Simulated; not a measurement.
# A Sr vacancy in cubic perovskite SrHfO3, 39 atoms, charge −2

All numbers come from an electronic-structure code (PAW, plane waves, no spin–orbit coupling) at the single k point (¼, ¼, ¼) without its symmetry partners. The atoms were relaxed with PBEsol in a fixed cell; other functionals are single points on those atoms unless said otherwise. The valence top and gap of the host come from its small cell on a dense mesh, with the band extrema sought between the mesh points, lined up by the mean potential, PBEsol gap 3.72 eV, HSE06 gap 5.38 eV. The charge correction uses an assumed dielectric constant of 26.

Relaxed structure:

```cif
data_structure
_symmetry_space_group_name_H-M 'P 1'
_symmetry_Int_Tables_number 1
_cell_length_a 8.2111
_cell_length_b 8.2111
_cell_length_c 8.2111
_cell_angle_alpha 90.000
_cell_angle_beta 90.000
_cell_angle_gamma 90.000
_cell_volume 553.62
loop_
_atom_site_label
_atom_site_type_symbol
_atom_site_fract_x
_atom_site_fract_y
_atom_site_fract_z
_atom_site_occupancy
Sr1 Sr 0.01954 0.01414 0.00051 1
Sr2 Sr 0.98609 0.99951 0.50057 1
Sr3 Sr 0.01437 0.51505 0.99986 1
Sr4 Sr 0.98777 0.48188 0.50055 1
Sr5 Sr 0.50790 0.00987 0.00059 1
Sr6 Sr 0.48809 0.97993 0.50052 1
Sr7 Sr 0.51832 0.51180 0.00047 1
Hf1 Hf 0.25300 0.25331 0.25256 1
Hf2 Hf 0.25284 0.25307 0.74845 1
Hf3 Hf 0.25113 0.74719 0.25214 1
Hf4 Hf 0.25095 0.74728 0.74874 1
Hf5 Hf 0.74725 0.25086 0.25158 1
Hf6 Hf 0.74708 0.25084 0.74910 1
Hf7 Hf 0.75045 0.74984 0.25228 1
Hf8 Hf 0.75028 0.74982 0.74839 1
O1 O 0.20891 0.27708 0.00043 1
O2 O 0.27405 0.20495 0.50030 1
O3 O 0.27436 0.70380 0.00052 1
O4 O 0.22356 0.79589 0.50049 1
O5 O 0.77709 0.20431 0.00049 1
O6 O 0.74412 0.27962 0.50043 1
O7 O 0.71676 0.77807 0.00047 1
O8 O 0.80243 0.72869 0.50042 1
O9 O 0.99944 0.21613 0.27768 1
O10 O 0.99938 0.21863 0.72276 1
O11 O 0.00012 0.78586 0.21331 1
O12 O 0.00025 0.78342 0.78820 1
O13 O 0.49934 0.27215 0.20331 1
O14 O 0.49942 0.26988 0.79733 1
O15 O 0.49973 0.73433 0.26950 1
O16 O 0.49979 0.73737 0.73121 1
O17 O 0.27670 0.00007 0.21008 1
O18 O 0.27431 0.00020 0.79125 1
O19 O 0.20113 0.49968 0.27611 1
O20 O 0.20339 0.49968 0.72452 1
O21 O 0.71760 0.00008 0.28950 1
O22 O 0.72010 0.00002 0.71072 1
O23 O 0.78189 0.50020 0.21078 1
O24 O 0.77955 0.50024 0.79036 1
```

Chemical potentials μ are those of reference phases of the elements at zero temperature by the same functional (the usual solids, diamond for C, grey Sn, and the molecules H2, N2, O2, F2, Cl2, Br2 and S8).

| functional | E(defect) − E(host) − Σ nμ + q·E_VBM (eV) | monopole (eV) | alignment (eV) | formation energy at E_F = VBM (eV) | moment (μB) | wall time, shared host |
| --- | --- | --- | --- | --- | --- | --- |
| PBEsol | 5.18 | 0.38 | 1.52 | 7.08 | 0 (no spin) | 62 s on NVIDIA H100 (relaxation) |
| HSE06 | 7.12 | 0.38 | 1.51 | 9.01 | 0 (no spin) | 38 s on NVIDIA H100 |

How does the monopole term follow by hand for this cubic cell?

q²·α·e²/(4πε₀)/(2εL) with the Madelung constant α = 2.837 and e²/4πε₀ = 14.40 eV·Å: 4 × 2.837 × 14.40 / (2 × 26 × 8.211) = 0.38 eV.

All elements are taken at their own reference at once; growth conditions shift these energies, within the limits that competing phases set.

The ideal cubic host may itself distort, and that gain is in these energies.

One k point and a cell of this size can leave errors of several tenths of an eV in such numbers.
